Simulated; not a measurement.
This NaTe structure is the end of a relaxation. The cell was found from a structure generator's guess, not taken from experiment.

All numbers below come from an electronic-structure code, DFT PBE, scalar-relativistic, plane waves, PAW. Cutoff 420 eV, Γ-centred mesh, Gaussian smearing, no spin polarisation.

```yaml
crystal:
  lattice:
    - [3.52955, 0.00000, 0.00000]
    - [0.00000, 3.52955, 0.00000]
    - [0.00000, 0.00000, 4.51614]
  atoms:
    - { symbol: Na, position: [0.50000, 0.50000, 0.00000] }
    - { symbol: Te, position: [0.00000, 0.00000, 0.50000] }
```

Formation energies are uncorrected and refer to the elements' standard structures at the same level.

(1) What space group does it have?

(2) How far does it lie from the elements in energy?

(3) Is it a metal?

Answers

(1) P4/mmm (No. 123), the CuAu (L1_0) type. Conventional cell: a = 3.530 Å, c = 4.516 Å. Na is surrounded by 8 Te at 3.37 Å and 4 Na at 3.53 Å; around Te lie 8 Na at 3.37 Å and 4 Te at 3.53 Å.

(2) −0.62 eV/atom.

(3) Yes, bands cross the Fermi level on the 12×12×10 mesh.

The last run used a 12×12×10 mesh (in the run's order of axes) for its 2-atom cell and Gaussian smearing of 0.10 eV. The end has Cmmm (No. 65) at a tolerance of 0.01 Å; the cell shown is made exact in the group found at 0.05 Å. These runs have no spin–orbit coupling, which can matter for Te. An odd number of electrons in the primitive cell allows no gap without spin; a larger cell or a magnetic state could open one. The cell is a metal run without spin; a magnetic state may lie lower. The reference form of Te is held partly by dispersion forces, which this level lacks. Symmetry constrained the relaxation, so the result can be a saddle point. Another cell of the same search, in P6_3/mmc, lies 88 meV/atom lower, so this cell isn't the stable form at this level.

Run times: 3 of the runs behind this (PBE cell relaxation; inputs of 2 to 12 atoms) needed 19 s to 8.5 min of wall time each, on one thread of Arm Neoverse V2. Launch command: `dft run input.yaml --threads 1 --pin off --max-ram 2560MiB --backend cpu --events-out ev --progress --plain --runs-dir out`. The hosts were shared, so the times are rough. The program was a development build.
